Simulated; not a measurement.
Computed with DFT PBE, scalar-relativistic, plane waves, PAW. All cells share a 420 eV cutoff and Γ-centred k meshes spaced at most about 0.3 Å⁻¹ (about 0.25 or finer for metals, 2π included). No spin polarisation.

Each guess is relaxed in cell and atoms at zero pressure, on a coarse mesh first where it starts far from rest and then on a converged one. The steps can't lower the symmetry of the start, but it can rise. Energies are static (0 K, no zero-point motion).

Two unrelaxed guesses for Rb2LuH2:

Guess 1.

```xyz
5
Lattice="-1.9918 2.8681 4.4698 1.9918 -2.8681 4.4698 1.9918 2.8681 -4.4698" Properties=species:S:1:pos:R:3 pbc="T T T"
Rb    0.0000    2.8681    1.7937
Rb    1.9918    0.0000    2.6762
Lu    0.0000    0.0000    0.0000
H     0.0000    1.1783    4.4698
H     1.9918    1.6898    0.0000
```

Guess 2.

```xyz
5
Lattice="4.6933 0.0000 0.0000 -2.3466 4.0645 0.0000 0.0000 0.0000 7.7212" Properties=species:S:1:pos:R:3 pbc="T T T"
Rb    0.0000    2.7097    4.8705
Rb    2.3467    1.3548    2.8507
Lu    0.0000    0.0000    0.0000
H     2.3467    1.3548    5.7685
H     0.0000    2.7097    1.9527
```

Question: Where do they end, and which end is lower?

Answer: Guess 2 ends lower, by 78 meV/atom. Guess 1: Immm at 20.4 Å³/atom → Immm at 31.1 Å³/atom; Guess 2: P-3m1 at 29.5 Å³/atom → P-3m1 at 29.3 Å³/atom. Counting H atoms around Lu and Rb (those within 1.25 times the shortest such distance or 1.15 times the sum of covalent radii; a plus sign parts nearer from farther groups), the end of guess 1 has Rb 4+2, Lu 4 and the end of guess 2 has Rb 3+1, Lu 6. End of guess 1. Conventional cell: a = 3.622 Å, b = 6.989 Å, c = 12.274 Å. Rb is surrounded by 4 H at 3.49 Å, 2 Rb at 3.62 Å, 2 Lu at 4.04 Å, 1 Rb at 4.06 Å and 2 H at 4.31 Å; around Lu lie 4 H at 2.24 Å, 2 Lu at 3.62 Å and 4 Rb at 4.04 Å; H has 2 Lu at 2.24 Å, 1 H at 2.62 Å and 4 Rb at 3.49 Å. End of guess 2. Conventional cell: a = 3.842 Å, c = 11.465 Å. Rb has 3 H at 3.53 Å, 6 Rb at 3.84 Å, 3 Lu at 4.10 Å and 1 H at 4.16 Å; around Lu lie 6 H at 2.33 Å, 6 Lu at 3.84 Å and 6 Rb at 4.10 Å; H has 3 Lu at 2.33 Å, 3 H at 2.63 Å, 3 Rb at 3.53 Å, 6 H at 3.84 Å and 1 Rb at 4.16 Å.

Ends held by symmetry can be saddle points. Even the lowest of the cells shown lies +0.07 eV/atom against the elements. With hydrogen, zero-point motion can shift such differences by 10 meV/atom or more. Some types were kept out of the candidates beforehand, so the set may lack a known form.
